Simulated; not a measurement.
**ThH2 (I4/mmm): the equilibrium volume**

Aim: the volume at which the pressure of ThH2 (I4/mmm) vanishes.

Program: an electronic-structure code. Level of theory: DFT r²SCAN, scalar-relativistic, plane waves, PAW (the target; the first runs use scalar-relativistic PBE). These are calculated values, not measurements.

### Step 1. The structure to begin with

The structure is tetragonal, space group I4/mmm (No. 139). Conventional cell: a = 4.224 Å, b = 4.224 Å, c = 5.183 Å, α = 90.00°, β = 90.00°, γ = 90.00°. Around Th (site symmetry 4/mmm) lie 8 H at 2.48 Å. Around H (site symmetry -4m2) lie 4 Th at 2.48 Å.

As a file:

```cif
data_structure
_symmetry_space_group_name_H-M 'I4/mmm'
_symmetry_Int_Tables_number 139
_cell_length_a 4.2243
_cell_length_b 4.2243
_cell_length_c 5.1825
_cell_angle_alpha 90.000
_cell_angle_beta 90.000
_cell_angle_gamma 90.000
_cell_volume 92.48
loop_
_atom_site_label
_atom_site_type_symbol
_atom_site_symmetry_multiplicity
_atom_site_Wyckoff_symbol
_atom_site_fract_x
_atom_site_fract_y
_atom_site_fract_z
_atom_site_occupancy
Th1 Th 2 a 0.00000 0.00000 0.00000 1
H1 H 4 d 0.00000 0.50000 0.25000 1
```

### Step 2. The first run (PBE, 6×6×6 mesh)

input.yaml

```yaml
crystal:
  lattice:
    - [-2.1121592948, 2.1121592948, 2.5912588421]
    - [2.1121592948, -2.1121592948, 2.5912588421]
    - [2.1121592948, 2.1121592948, -2.5912588421]
  atoms:
    - { symbol: Th, position: [0.0, 0.0, 0.0] }
    - { symbol: H, position: [0.75, 0.25, 0.5] }
    - { symbol: H, position: [0.25, 0.75, 0.5] }
basis:
  ecutwfc: 420
  ecutrho_ratio: 4
kpoints:
  mp_grid: { grid: [6, 6, 6] }
hamiltonian:
  xc: pbe
scf:
  occupations: { method: gaussian, width: 0.05 }
output:
  forces: true
  stress: true
  eigenvalues: true
```

Started as:

```bash
$ dft run input.yaml --threads 4 --pin off --max-ram 8192MiB --backend cpu --events-out ev --progress --plain --runs-dir out
```

Log (excerpt; [...] marks lines left out):

```text
Warning: RAYON_NUM_THREADS=4 ignored (pool sized by the plan → 4); use --threads N
[...]
Pseudopotentials: kind: paw
Pseudopotential: Th, paw, valence charge 12, recommended cutoff 420 eV (normal), Th.paw
Pseudopotential: H, paw, valence charge 1, recommended cutoff 420 eV (normal), H.paw
Functional definition: PBE
[...]
Crystal: 3 atoms, lattice volume = 46.241 Å³
Basis set: ecut = 420 eV, 885 PW (Γ), exchange–correlation on 54×54×54 points (8 copies of the dense FFT grid, shifted against one another)
Bands: 11, of which v1, the nominal top of the filled ones, is band 7 counted from 1 (6 counted from 0)
Symmetry: 16 space group operations
Space group: I4/mmm (ITA 139), of the structure as read, at distance tolerance 3.6e-5 Å
k-points: 30 of 216
[...]
SCF iter   1: F=—  HF=-13266.669649 eV  |F-HF|=—  |Δ(HF+E_count)|=         —  Δρ=3.25e-3  dr2=2.62e-3  ethr=1.77e-3  ⟨swp⟩=4.0  Hψ=1581  notcnv=0
[...]
SCF iter   6: F=-13266.670462 eV  HF=-13266.670462 eV  |F-HF|=9.28e-11  |Δ(HF+E_count)|=   1.93e-8  Δρ=9.54e-7  dr2=1.86e-10  ethr=1.69e-10  ⟨swp⟩=2.3  Hψ=1272  notcnv=0
[...]
SCF converged after 6 iterations
Free energy (F): -13266.670462 eV
[...]
E sigma→0 (E₀):  -13266.669463 eV
Entropy (-TS):   -0.001999 eV (-0.666 meV/atom)
Fermi energy:    11.289961 eV
[...]
--- Forces (eV/Å), atoms counted from 1 ---
  atom   1  Th     0.00000000    -0.00000000     0.00000000
  atom   2  H     -0.00000000    -0.00000000     0.00000000
  atom   3  H      0.00000000    -0.00000000     0.00000000
[...]
--- Stress (GPa, compression-positive) ---
      -10.284570       0.000000      -0.000000
        0.000000     -10.284570       0.000000
        0.000000       0.000000      -7.811884
  P = ⅓ Tr σ = -9.4603 GPa (-94.603 kbar)
--- Band table (eV; the first three rows and the last of 30) ---
  k-point 0: bands = ["-29.1255", "-6.5598", "-6.5598", "-6.5136", "3.5073", "7.7690", "11.2243", "11.2243", "12.0991", "12.1505", "12.1505"]
[...]
```

It took 0.35 s on 4 threads of Intel Xeon Platinum 8488C (Sapphire Rapids), shared host; peak memory 0.37 GiB.

Result: volume 15.414 Å³/atom, pressure -9.46 GPa, metallic.

### Step 3. Shape and atoms relaxed at this volume (PBE, 6×6×6 mesh)

input.yaml: that of step 2 with these lines changed.

```diff
@@ -22 +22,5 @@
   eigenvalues: true
+relax:
+  f_tol: 0.04
+  max_steps: 40
+  cell: { stress_tol: 0.4, fix: [volume] }
```

Started as:

```bash
$ dft run input.yaml --threads 4 --pin off --max-ram 8192MiB --backend cpu --events-out ev --progress --plain --runs-dir out
```

Log:

```text
Warning: RAYON_NUM_THREADS=4 ignored (pool sized by the plan → 4); use --threads N
Engine: dft, x86_64-unknown-linux-gnu
[... 4 set-up lines as earlier in the session ...]
  parameter kappa = 0.804
  parameter beta = 0.06672455060314922
  exchange = pbe_x(kappa = kappa, mu = beta*pi^2/3)
  correlation = pbe_c(beta = beta)
Crystal: 3 atoms, lattice volume = 46.241 Å³
Basis set: ecut = 420 eV, 885 PW (Γ), exchange–correlation on 54×54×54 points (8 copies of the dense FFT grid, shifted against one another)
Bands: 11, of which v1, the nominal top of the filled ones, is band 7 counted from 1 (6 counted from 0)
[... 2 set-up lines as earlier in the session ...]
k-points: 30 of 216
Non-local potential: Th, projectors of the file, l = 0: 3, l = 1: 2, l = 2: 2, l = 3: 3
Non-local potential: H, projectors of the file, l = 0: 2, l = 1: 1
PAW form: soft (Blöchl's): semilocal exchange-correlation on the pseudo side does not see the compensation charge
PAW one-centre angular grid: Th, 590 points (default); XC on 64 Gauss nodes
PAW one-centre angular grid: H, 110 points (default); XC on 64 Gauss nodes
Initial density: superposition of atomic densities (neutral atoms: chi_scale 0, normalization atom), corrected by the library's trained network
Initial wavefunctions: pseudopotential atomic-orbital guess
Functional: x = pbe(κ = 0.804, μ = 0.2195149727645171), c = pbe(β = 0.06672455060314922)
SCF iter   1: F=—  HF=-13266.669649 eV  |F-HF|=—  |Δ(HF+E_count)|=         —  Δρ=3.25e-3  dr2=2.62e-3  ethr=1.77e-3  ⟨swp⟩=4.0  Hψ=1581  notcnv=0
preconditioner: auto → none  [insulator: Δε(μ)=0.056 eV  Ē_g=11.920 eV  σ=0.050 eV  W_gap=0.57  n_scr=12 (ndim 8)  ℏωp=18.9 eV  f_vac=0.000  D(μ)=1.61/eV (n_scr^D=14)  ε∞_Penn≈3.5]
SCF iter   2: F=—  HF=-13266.670161 eV  |F-HF|=—  |Δ(HF+E_count)|=   5.11e-4  Δρ=1.63e-3  dr2=3.87e-4  ethr=1.87e-5  ⟨swp⟩=3.0  Hψ=885  notcnv=0
SCF iter   3: F=—  HF=-13266.670453 eV  |F-HF|=—  |Δ(HF+E_count)|=   2.93e-4  Δρ=4.38e-4  dr2=5.48e-5  ethr=2.77e-6  ⟨swp⟩=2.4  Hψ=503  notcnv=0
SCF iter   4: F=—  HF=-13266.670461 eV  |F-HF|=—  |Δ(HF+E_count)|=   7.91e-6  Δρ=7.91e-5  dr2=8.23e-7  ethr=3.91e-7  ⟨swp⟩=2.1  Hψ=503  notcnv=0
iter 5 did not close the SCF: its close was put off for the readings that it lacked (scf_convergence_deferred on its scf_iter line)
SCF iter   5: F=-13266.670462 eV  HF=-13266.670462 eV  |F-HF|=1.58e-8  |Δ(HF+E_count)|=   8.71e-7  Δρ=1.23e-5  dr2=2.36e-8  ethr=5.88e-9  ⟨swp⟩=2.5  Hψ=536  notcnv=0
SCF iter   6: F=-13266.670462 eV  HF=-13266.670462 eV  |F-HF|=9.09e-11  |Δ(HF+E_count)|=   1.89e-8  Δρ=9.55e-7  dr2=1.87e-10  ethr=1.69e-10  ⟨swp⟩=2.3  Hψ=1272  notcnv=0
SCF 1 converged in 6 iterations: F = -13266.670462 eV  dr2 = 1.87e-10
relax step   1: F+E_penalty+E_count = -13266.67046205 eV  Δ(F+E_penalty+E_count) = +0.000e0 eV  max|allowed force component| = 3.614e-20 eV/Å  Δτ_max = 0.0000 Å  P = -9.460 GPa  Ω = 46.241 Å³  fix = [volume]  reactions: volume -9.460 GPa  (6 SCF iters, dr2 threshold 1.00e-7 eV, accepted)
[... 10 lines left out ...]
relax step   2: F+E_penalty+E_count = -13266.68310273 eV  Δ(F+E_penalty+E_count) = -1.264e-2 eV  max|allowed force component| = 2.168e-19 eV/Å  Δτ_max = 0.0000 Å  P = -9.172 GPa  Ω = 46.241 Å³  energy of the carried Pulay correction = -2.365e-5 eV  fix = [volume]  reactions: volume -9.172 GPa  (4 SCF iters, dr2 threshold 3.00e-7 eV, accepted)
[... 8 lines left out ...]
relax step   3: F+E_penalty+E_count = -13266.68324425 eV  Δ(F+E_penalty+E_count) = -1.415e-4 eV  max|allowed force component| = 2.168e-19 eV/Å  Δτ_max = 0.0000 Å  P = -9.167 GPa  Ω = 46.241 Å³  fix = [volume]  reactions: volume -9.167 GPa  stress off target by 4.00e-1 GPa on what of the cell is left free  SCF on the basis re-selected at this cell (its energy is not comparable with the rows above)  (4 SCF iters)
[... 8 lines left out ...]
relax step   4: F+E_penalty+E_count = -13266.68401063 eV  Δ(F+E_penalty+E_count) = -7.664e-4 eV  max|allowed force component| = 9.035e-20 eV/Å  Δτ_max = 0.0000 Å  P = -9.082 GPa  Ω = 46.241 Å³  energy of the carried Pulay correction = -8.991e-6 eV  fix = [volume]  reactions: volume -9.082 GPa  (4 SCF iters, dr2 threshold 3.00e-7 eV, accepted)
[... 6 lines left out ...]
relax step   5: F+E_penalty+E_count = -13266.68402271 eV  Δ(F+E_penalty+E_count) = -1.208e-5 eV  max|allowed force component| = 7.228e-20 eV/Å  Δτ_max = 0.0000 Å  P = -9.081 GPa  Ω = 46.241 Å³  fix = [volume]  reactions: volume -9.081 GPa  stress off target by 7.65e-3 GPa on what of the cell is left free  SCF on the basis re-selected at this cell (its energy is not comparable with the rows above)  (3 SCF iters)
basis re-selected at this cell: Δ(F+E_penalty+E_count) = -1.208e-5 eV, ΔP = +0.000 GPa vs the last step (what re-selecting the basis moved, of the pressure what is left beyond the Pulay correction that the steps carried, after the strain that the cell walked since its last selection, with what the two solves' SCF thresholds leave and, on support functions, any second-order correction that the steps lacked; it is no measure of the basis error at this ecutwfc). This SCF's stress stands 7.65e-3 GPa from its target on what of the cell is left free (relax.cell.stress_tol is 4.00e-1 GPa) and its largest allowed force component is 7.23e-20 eV/Å (relax.f_tol is 4.00e-2 eV/Å): within both
SCF converged after 3 iterations
Free energy (F): -13266.684023 eV
Harris-Foulkes:  -13266.684023 eV  (|F-HF|=2.44e-9)
Internal energy: -13266.682924 eV  (E = F + TS)
E sigma→0 (E₀):  -13266.683473 eV
Entropy (-TS):   -0.001099 eV (-0.366 meV/atom)
Fermi energy:    11.406511 eV
--- Per-component energies (eV) ---
  E_band       = -54.097024
  E_kinetic    = 247.641084
  E_local      = -428.817098  (includes V_loc(G=0)·N_el)
  E_nonlocal   = 159.719287
  E_hartree    = 106.512844
  E_xc         = -405.340855
  E_vxc        = -198.756076  (∫ρ·V_xc dr)
  E_paw        = -12048.827555  (= ΣΔE_a)
  E_vpaw       = -46.908228  (= ΣTr[D̂ρ^β])
  E_aug_tail   = -0.002256  (compensation charges beyond the density's cutoff)
  E_ewald      = -897.568375
  E_smearing   = -0.001099  (= −TS)
  E_closure    = 0.000000  (closes the sum)
  Σ components = -13266.684023   (vs F -13266.684023, Δ=0.00e0)
--- Forces (eV/Å), atoms counted from 1 ---
  atom   1  Th     0.00000000     0.00000000    -0.00000000
  atom   2  H      0.00000000     0.00000000     0.00000000
  atom   3  H      0.00000000     0.00000000     0.00000000
  max |Σ_I F_I| component: 1.36e-19 eV/Å
--- Stress (GPa, compression-positive) ---
       -9.085282       0.000000       0.000000
        0.000000      -9.085282       0.000000
        0.000000       0.000000      -9.073801
  P = ⅓ Tr σ = -9.0815 GPa (-90.815 kbar)
--- Band table (eV; the first three rows and the last of 30) ---
  k-point 0: bands = ["-29.1122", "-6.5490", "-6.5490", "-6.5126", "3.5067", "7.6562", "11.2558", "11.2558", "11.8106", "12.2256", "12.2256"]
  k-point 1: bands = ["-29.0962", "-6.8231", "-6.6022", "-6.6004", "4.3457", "6.9490", "11.3142", "11.6916", "11.8629", "11.9996", "12.5113"]
  k-point 2: bands = ["-29.0640", "-7.3002", "-6.7699", "-6.7068", "6.0321", "6.2636", "9.6728", "12.1369", "12.3074", "12.6565", "12.6841"]
  k-point 29: bands = ["-29.0319", "-7.4443", "-6.9405", "-6.9405", "5.1992", "8.0824", "8.7349", "12.3432", "12.3432", "12.3858", "13.0024"]
--- Relaxed structure (3 steps of the walk, 3 accepted, 2 SCFs on fresh bases) ---
  F+E_penalty+E_count = -13266.68402271 eV   max|allowed force component| = 7.228e-20 eV/Å   (the final SCF, on the basis selected at the relaxed cell)
  cell:  # Å, volume = 46.2407 Å³
    - [-2.0729943713998877, 2.0729943713998877, 2.6900966810869202]
    - [2.0729943713998877, -2.0729943713998877, 2.6900966810869202]
    - [2.0729943713998877, 2.0729943713998877, -2.6900966810869202]
  atoms:
    - { symbol: Th, position: [-6.078865829008103e-35, 3.710245256962954e-39, -6.078494804482406e-35] }
    - { symbol: H, position: [0.7500000000000001, 0.24999999999999994, 0.5000000000000001] }
    - { symbol: H, position: [0.24999999999999994, 0.7500000000000001, 0.5000000000000001] }
```

It took 1.5 s on 4 threads of Intel Xeon Platinum 8488C (Sapphire Rapids), shared host; peak memory 0.38 GiB.

The steps of the relaxation:

| step | energy from step 1 (meV/atom) | largest force component (eV/Å) | pressure (GPa) | volume (Å³/atom) |
| --- | --- | --- | --- | --- |
| 1 | 0.0 | 0.000 | -9.46 | 15.414 |
| 2 | -4.2 | 0.000 | -9.17 | 15.414 |
| 3 | -4.3 | 0.000 | -9.17 | 15.414 |
| 4 | -4.5 | 0.000 | -9.08 | 15.414 |
| 5 | -4.5 | 0.000 | -9.08 | 15.414 |

Step 1 is the start. Step 3 repeats a cell on a basis chosen anew, so the energy can jump there without a move. Step 5 repeats the geometry before it on a plane-wave basis chosen anew for the final cell, which leaves the energy as it was.

In short: volume 15.414 Å³/atom, pressure -9.08 GPa, metallic.

### Step 4. Stepping to 14.643 Å³/atom, shape and atoms relaxed (PBE, 6×6×6 mesh)

input.yaml: that of step 3 with these lines changed.

```diff
@@ -2,5 +2,5 @@
   lattice:
-    - [-2.1121592948, 2.1121592948, 2.5912588421]
-    - [2.1121592948, -2.1121592948, 2.5912588421]
-    - [2.1121592948, 2.1121592948, -2.5912588421]
+    - [-2.0378520846, 2.0378520846, 2.6444930121]
+    - [2.0378520846, -2.0378520846, 2.6444930121]
+    - [2.0378520846, 2.0378520846, -2.6444930121]
   atoms:
```

Started as:

```bash
$ dft run input.yaml --threads 4 --pin off --max-ram 8192MiB --backend cpu --events-out ev --progress --plain --runs-dir out
```

Log (excerpt; [...] marks lines left out):

```text
Warning: RAYON_NUM_THREADS=4 ignored (pool sized by the plan → 4); use --threads N
[...]
[... 4 set-up lines as earlier in the session ...]
[...]
Crystal: 3 atoms, lattice volume = 43.929 Å³
Basis set: ecut = 420 eV, 885 PW (Γ), exchange–correlation on 54×54×54 points (8 copies of the dense FFT grid, shifted against one another)
Bands: 11, of which v1, the nominal top of the filled ones, is band 7 counted from 1 (6 counted from 0)
[... 1 set-up line as earlier in the session ...]
Space group: I4/mmm (ITA 139), of the structure as read, at distance tolerance 3.5e-5 Å
k-points: 30 of 216
[...]
SCF iter   1: F=—  HF=-13266.791106 eV  |F-HF|=—  |Δ(HF+E_count)|=         —  Δρ=3.33e-3  dr2=2.10e-3  ethr=1.77e-3  ⟨swp⟩=4.0  Hψ=1626  notcnv=0
[...]
  atom   2  H      0.00000000     0.00000000     0.00000000
  atom   3  H      0.00000000     0.00000000     0.00000000
[...]
--- Stress (GPa, compression-positive) ---
       -5.613051       0.000000       0.000000
        0.000000      -5.613051      -0.000000
        0.000000       0.000000      -6.141497
  P = ⅓ Tr σ = -5.7892 GPa (-57.892 kbar)
--- Band table (eV; the first three rows and the last of 30) ---
  k-point 0: bands = ["-28.2873", "-5.6889", "-5.6889", "-5.6467", "4.0153", "8.1956", "11.9347", "11.9347", "12.5100", "12.9835", "12.9835"]
[...]
--- Relaxed structure (1 steps of the walk, 1 accepted, 1 SCFs on fresh bases) ---
  F+E_penalty+E_count = -13266.79240627 eV   max|allowed force component| = 2.711e-20 eV/Å   (the final SCF, on the basis selected at the relaxed cell)
  cell:  # Å, volume = 43.9286 Å³
    - [-2.0378520846, 2.0378520846, 2.6444930121]
    - [2.0378520846, -2.0378520846, 2.6444930121]
    - [2.0378520846, 2.0378520846, -2.6444930121]
  atoms:
    - { symbol: Th, position: [0.0, 0.0, 0.0] }
    - { symbol: H, position: [0.75, 0.25, 0.5] }
    - { symbol: H, position: [0.25, 0.75, 0.5] }
```

Run time: 0.67 s. Hardware: 4 threads of Intel Xeon Platinum 8488C (Sapphire Rapids), shared host; peak memory 0.38 GiB.

How the relaxation went:

| step | energy from step 1 (meV/atom) | largest force component (eV/Å) | pressure (GPa) | volume (Å³/atom) |
| --- | --- | --- | --- | --- |
| 1 | 0.0 | 0.000 | -5.79 | 14.643 |
| 2 | 0.0 | 0.000 | -5.79 | 14.643 |

Step 1 is the start. Step 2 repeats the geometry before it on a plane-wave basis chosen anew for the final cell, which leaves the energy as it was. The run keeps the 16 symmetry operations that it found, so it can't reach a distortion that breaks them.

In short: volume 14.643 Å³/atom, pressure -5.79 GPa, a metal on this mesh.

(Continued in part 2 of 2.)
